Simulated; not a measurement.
# Equation of state of lithium, omega (AlB2-type)

Method: DFT, BLYP, plane waves (420 eV) with PAW, scalar-relativistic. The PAW files were generated under PBE, with cores re-solved for the functional.

The cell is scaled uniformly from the relaxed one, with fractional coordinates and shape fixed. Energies are extrapolated to zero smearing, pressures are those at the given smearing. Magnetic state: spin not included.

```json
{"V (Å³/atom)": "17.624", "E − E₀ (meV/atom)": "15.0", "P (GPa)": "2.20"}
{"V (Å³/atom)": "18.425", "E − E₀ (meV/atom)": "6.3", "P (GPa)": "1.34"}
{"V (Å³/atom)": "19.226", "E − E₀ (meV/atom)": "1.5", "P (GPa)": "0.63"}
{"V (Å³/atom)": "20.027", "E − E₀ (meV/atom)": "0.0", "P (GPa)": "0.03"}
{"V (Å³/atom)": "20.828", "E − E₀ (meV/atom)": "1.2", "P (GPa)": "-0.47"}
{"V (Å³/atom)": "21.629", "E − E₀ (meV/atom)": "4.8", "P (GPa)": "-0.89"}
{"V (Å³/atom)": "22.430", "E − E₀ (meV/atom)": "10.2", "P (GPa)": "-1.24"}
```

(1) Fit a third-order Birch-Murnaghan equation.

## Answers

(1) V₀ = 20.04 Å³/atom, B₀ = 13.6 GPa, B₀′ = 3.4.

Time and hardware: 7 timed runs behind this (BLYP equation of state; inputs of 3 atoms) needed 0.98 to 1.3 s of wall time each (median 1 s), on 2 threads of Arm Neoverse V2. The hosts were shared with other jobs. The program was a development build.
